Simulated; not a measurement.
# ZnBr2: a single-point run

The task is a single-point run on ZnBr2. The structure is shown as the input types it. The cell is built on a prototype (3R-MoS2 type) and needn't be the phase found in nature.

Method: density functional or hybrid calculation with the settings of its input, plane waves (as first typed).

2 further runs of the same task are left out: 1 for a known fault of the program, 1 that didn't finish.

### 1 Starting point

It takes space group R3m (No. 160, trigonal). The conventional cell has a = 3.628 Å, b = 3.628 Å, c = 19.642 Å, α = 90.00°, β = 90.00°, γ = 120.00°. Around Zn (site symmetry 3m) lie 6 Br at 2.66 Å. Br (site symmetry 3m) is surrounded by 3 Zn at 2.66 Å.

Structure file:

```
Zn Br
1.0
     1.81405    1.04734    6.54745
    -1.81405    1.04734    6.54745
     0.00000   -2.09468    6.54745
Zn Br
1 2
Direct
  0.00000 0.00000 0.00000
  0.41644 0.41644 0.41644
  0.25023 0.25023 0.25023
```

### 2 The calculation

input.yaml reads:

```yaml
crystal:
  lattice:
    - [1.8140475658, 1.0473408504, 6.5474462509]
    - [-1.8140475658, 1.0473408504, 6.5474462509]
    - [0.0, -2.0946817008, 6.5474462509]
  atoms:
    - { symbol: Zn, position: [2.7675e-06, 2.7675e-06, 2.7675e-06] }
    - { symbol: Br, position: [0.4164380181, 0.4164380181, 0.4164380181] }
    - { symbol: Br, position: [0.2502258811, 0.2502258811, 0.2502258811] }
kpoints:
  mp_grid: { grid: [6, 6, 6] }
hamiltonian:
  xc: pbe
scf:
  occupations: { method: fixed }
  n_extra_bands: 4
  max_iter: 83
output:
  forces: true
  stress: true
  eigenvalues: true
basis:
  ecutwfc: 120
```

Started as:

```
dft run input.yaml --threads 4 --pin off --max-ram 3686MiB --backend cpu --events-out ev --progress --plain --runs-dir out
```

What happens when this is run?

This run ends as converged, with warnings (cutoff below recommended). Its log warns: «basis.ecutwfc = 120 eV is below the records' recommended 420 eV ...»

Look at the input: basis.ecutwfc is 120. The basis cutoff is far too low: the plane waves can't represent the orbitals near the cores. The potentials' recommended cutoff is 420 eV.

Run again and compare: delete basis.ecutwfc (the default then holds).

Of two timed runs behind this (inputs of 3 atoms), the shorter needed 2.1 s of wall time and the longer 4.3 s, on 4 threads (processor not recorded). Of these: PBE single point, 4.3 s. The program was a development build.
